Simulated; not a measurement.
An input:

```yaml
crystal:
  lattice:
    - [-1.4222015032, 1.4222015032, 1.4222015032]
    - [1.4222015032, -1.4222015032, 1.4222015032]
    - [1.4222015032, 1.4222015032, -1.4222015032]
  atoms:
    - { symbol: Co, position: [0.0, 0.0, 0.0] }
hamiltonian:
  xc: blyp
  pseudopotentials:
    kind: paw
    paw:
      Co: "pseudopotentials/Co.paw"
basis:
  ecutwfc: 420
  fft_grid_basis: typed
kpoints:
  mp_grid: { grid: [18, 18, 18], shift: [0, 0, 0] }
magnetization:
  spin_polarized: false
scf:
  occupations: { method: fermi_dirac, width: 0.1 }
  lower_state_search: "off"
output:
  stress: true
```

Output

```
Engine: dft, aarch64-unknown-linux-gnu
Pseudopotentials: kind: paw
Pseudopotential: Co, paw, valence charge 17, recommended cutoff 420 eV (normal) 
Functional definition: BLYP
  parameter beta = 0.0042
  parameter a = 0.04918
  parameter b = 0.132
  parameter c = 0.2533
  parameter d = 0.349
  exchange = b88_x(beta = beta)
  correlation = lyp_c(a = a, b = b, c = c, d = d)
Crystal: 1 atoms, lattice volume = 11.507 Å³
Basis set: ecut = 420 eV, 225 PW (Γ), exchange–correlation on 36×36×36 points (8 copies of the dense FFT grid, shifted against one another)
Bands: 13, of which v1, the nominal top of the filled ones, is band 9 counted from 1 (8 counted from 0)
Symmetry: 48 space group operations
Space group: Im-3m (ITA 229), of the structure as read, at distance tolerance 2.3e-5 Å
k-points: 195 of 5832
Non-local potential: Co, projectors of the file, l = 0: 3, l = 1: 2, l = 2: 3, l = 3: 1
PAW form: soft (Blöchl's): semilocal exchange-correlation on the pseudo side does not see the compensation charge
PAW frozen core: Co, regenerated for the run's functional, and the local potential with it (the file was generated under x = pbe(κ = 0.804, μ = 0.2195149727645171), c = pbe(β = 0.06672455060314922))
PAW one-centre angular grid: Co, 590 points (default); XC on 64 Gauss nodes
Initial density: superposition of atomic densities (neutral atoms: chi_scale 0, normalization atom), corrected by the library's trained network
Initial wavefunctions: pseudopotential atomic-orbital guess
Functional: x = b88, c = lyp
SCF iter   1: F=—  HF=-5133.885978 eV  |F-HF|=—  |Δ(HF+E_count)|=         —  Δρ=3.53e-2  dr2=9.06e-2  ethr=1.77e-3  ⟨swp⟩=5.1  Hψ=12868  notcnv=0
SCF iter   2: F=—  HF=-5133.870915 eV  |F-HF|=—  |Δ(HF+E_count)|=   1.51e-2  Δρ=6.47e-3  dr2=3.68e-3  ethr=5.33e-4  ⟨swp⟩=2.0  Hψ=4800  notcnv=0
SCF iter   3: F=—  HF=-5133.870833 eV  |F-HF|=—  |Δ(HF+E_count)|=   8.13e-5  Δρ=1.72e-3  dr2=2.38e-4  ethr=2.17e-5  ⟨swp⟩=1.0  Hψ=2535  notcnv=0
SCF iter   4: F=—  HF=-5133.870900 eV  |F-HF|=—  |Δ(HF+E_count)|=   6.63e-5  Δρ=1.08e-4  dr2=4.57e-7  ethr=1.40e-6  ⟨swp⟩=1.9  Hψ=3078  notcnv=0
SCF iter   5: F=—  HF=-5133.870900 eV  |F-HF|=—  |Δ(HF+E_count)|=   7.60e-7  Δρ=2.23e-5  dr2=2.76e-8  ethr=2.69e-9  ⟨swp⟩=2.0  Hψ=4272  notcnv=0
SCF iter   6: F=-5133.870900 eV  HF=-5133.870900 eV  |F-HF|=1.82e-12  |Δ(HF+E_count)|=   4.48e-9  Δρ=1.33e-6  dr2=6.01e-11  ethr=1.63e-10  ⟨swp⟩=2.1  Hψ=7894  notcnv=0
SCF 1 converged in 6 iterations: F = -5133.870900 eV  dr2 = 6.01e-11
SCF converged after 6 iterations
Free energy (F): -5133.870900 eV
Harris-Foulkes:  -5133.870900 eV  (|F-HF|=1.82e-12)
Internal energy: -5133.749311 eV  (E = F + TS)
E sigma→0 (E₀):  -5133.810106 eV
Entropy (-TS):   -0.121590 eV (-121.590 meV/atom)
Fermi energy:    17.643965 eV
--- Per-component energies (eV) ---
  E_band       = -254.149559
  E_kinetic    = 453.233694
  E_local      = -2921.672205  (includes V_loc(G=0)·N_el)
  E_nonlocal   = 454.435466
  E_hartree    = 1225.616355
  E_xc         = -156.807322
  E_vxc        = -201.635321  (∫ρ·V_xc dr)
  E_paw        = -1526.376194  (= ΣΔE_a)
  E_vpaw       = -489.744416  (= ΣTr[D̂ρ^β])
  E_aug_tail   = 0.000040  (compensation charges beyond the density's cutoff)
  E_ewald      = -2662.186235
  E_core_change = 0.007090  (= ΣΔE_core)
  E_smearing   = -0.121590  (= −TS)
  E_closure    = 0.000000  (closes the sum)
  Σ components = -5133.870900   (vs F -5133.870900, Δ=0.00e0)
--- Stress (GPa, compression-positive) ---
       -7.304613      -0.000000      -0.000000
       -0.000000      -7.304613      -0.000000
        0.000000      -0.000000      -7.304613
  P = ⅓ Tr σ = -7.3046 GPa (-73.046 kbar)
```

Run time: the BLYP equation of state behind this needed 1.1 s of wall time on 2 threads (processor not recorded). The program was a development build.
